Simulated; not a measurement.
Structure relaxation of FeSb₃

Level of theory: DFT PBE, scalar-relativistic, plane waves, PAW. Cutoff 420 eV, Γ-centred k mesh, Gaussian smearing, collinear spin, first started from parallel moments.

FeSb₃ was placed on the A15 structure type (Pm-3n, No. 223), with Fe in place of Si, Sb in place of Cr, at a guessed volume.

```
Fe Sb
1.0
     5.80907    0.00000    0.00000
     0.00000    5.80907    0.00000
     0.00000    0.00000    5.80907
Fe Sb
2 6
Direct
  0.00000 0.00000 0.00000
  0.50000 0.50000 0.50000
  0.00000 0.50000 0.25000
  0.00000 0.50000 0.75000
  0.25000 0.00000 0.50000
  0.75000 0.00000 0.50000
  0.50000 0.75000 0.00000
  0.50000 0.25000 0.00000
```

Cell and atoms relax at zero pressure; the relaxation can't lower the symmetry of the start.

The zero of energy is the elements' standard structures at the same level; no fitted shifts are applied.

Problem. What does it relax into?

Solution. It keeps Pm-3n (No. 223). The result has the A15 structure. Conventional cell: a = 5.746 Å. Fe has 12 Sb at 3.21 Å; around Sb lie 2 Sb at 2.87 Å, 4 Fe at 3.21 Å and 8 Sb at 3.52 Å.

```
Fe Sb
1.0
     5.74598    0.00000    0.00000
     0.00000    5.74598    0.00000
     0.00000    0.00000    5.74598
Fe Sb
2 6
Direct
  0.00000 0.00000 0.00000
  0.50000 0.50000 0.50000
  0.00000 0.50000 0.25000
  0.00000 0.50000 0.75000
  0.25000 0.00000 0.50000
  0.75000 0.00000 0.50000
  0.50000 0.75000 0.00000
  0.50000 0.25000 0.00000
```

Problem. What are its volume, energy, gap and moment?

Solution. The volume per atom is 23.71 Å³, the density is 7.37 g/cm³ and the energy over the elements is 0.61 eV/atom. The gap on the 8×8×8 mesh is 0 eV (a metal). The net moment per atom is 0.65 μB and the largest site moment is 2.91 μB.

The final run used a 8×8×8 mesh on its 8-atom cell and 0.10 eV smearing. The k mesh leaves about 4 meV/atom of noise in metals. Spin–orbit coupling is left out. A structure relaxed within its symmetry needn't be a true minimum.

Cost: 2 runs of about 10 core-minutes in all, on Arm Neoverse V1 (shared hosts).